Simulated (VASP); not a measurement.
NaTeRh:

```xyz
3
Lattice="3.6454 0.0000 0.0000 -1.8227 3.1570 0.0000 0.0000 0.0000 5.0541" Properties=species:S:1:pos:R:3 pbc="T T T"
Na    0.0000    2.1047    1.2020
Te    0.0000    0.0000    0.0650
Rh    1.8227    1.0523    3.7871
```

The cell was built by a generator and needn't be a form met in nature.

- Program: VASP 6.6.1
- Task: relaxation of cell and atoms
- Functional: PBE
- Potentials or basis: VASP PAW PBE potentials, release 64 (Na_pv, Te, Rh_pv)
- Cutoff: 600 eV
- k mesh: 8 × 8 × 5
- Occupations: methfessel-paxton, width 0.1 eV
- Spin: no spin polarisation

At the start: pressure 28.1 GPa; volume 19.39 Å³/atom.

Problem. How do energy, volume and symmetry change on relaxing?

Solution. Over 50 steps the energy falls by 1083.1 meV/atom and the volume is 24.58 Å³/atom (+26.8 %); space group P-6m2 (No. 187, to 0.05 Å).

Step by step:
```csv
step,energy change (eV),largest force (eV/Å),pressure (GPa),volume (Å³)
1,0.0000,4.9228,28.10,58.16
3,-2.2689,2.7733,-3.23,81.02
5,-2.9388,0.6021,3.99,75.67
7,-3.0626,0.2617,-1.07,82.06
9,-3.1278,0.0460,0.76,77.76
11,-3.1406,0.1623,1.20,76.21
13,-3.1534,0.4167,0.00,76.28
15,-3.1709,0.4342,-0.55,76.33
17,-3.1861,0.3451,-1.31,76.00
19,-3.1995,0.4135,0.08,72.88
21,-3.2063,0.3750,-0.15,73.66
23,-3.2226,0.2420,1.52,72.72
25,-3.2332,0.1603,0.94,73.46
27,-3.2394,0.1416,0.17,74.65
29,-3.2420,0.1330,-0.25,74.79
31,-3.2425,0.1267,-0.47,74.87
33,-3.2455,0.0928,-0.11,74.10
35,-3.2460,0.0974,0.10,73.63
37,-3.2474,0.0740,-0.15,73.74
39,-3.2477,0.0600,-0.29,73.80
41,-3.2484,0.0473,-0.08,73.60
43,-3.2487,0.0403,0.09,73.37
45,-3.2490,0.0295,0.00,73.52
47,-3.2492,0.0148,0.03,73.68
49,-3.2492,0.0129,0.01,73.70
50,-3.2493,0.0090,-0.01,73.73
```

Final structure:
```cif
data_structure
_symmetry_space_group_name_H-M 'P 1'
_symmetry_Int_Tables_number 1
_cell_length_a 4.4008
_cell_length_b 4.4008
_cell_length_c 4.3959
_cell_angle_alpha 90.000
_cell_angle_beta 90.000
_cell_angle_gamma 120.000
_cell_volume 73.73
loop_
_atom_site_label
_atom_site_type_symbol
_atom_site_fract_x
_atom_site_fract_y
_atom_site_fract_z
_atom_site_occupancy
Na1 Na 0.33333 0.66667 0.33272 1
Te1 Te 0.00000 0.00000 0.83301 1
Rh1 Rh 0.66667 0.33333 0.83426 1
```

Caveat: the volume moved by over 15 % at a fixed basis, so the end points are rough.

The PBE cell relaxation behind this (3 atoms in its input) took 21 min (wall time) on one MPI rank of Intel Xeon Platinum 8559C (Emerald Rapids). Command: `mpirun -np 1 vasp_std > vasp.out`. The host was shared with other jobs, which can slow a run.
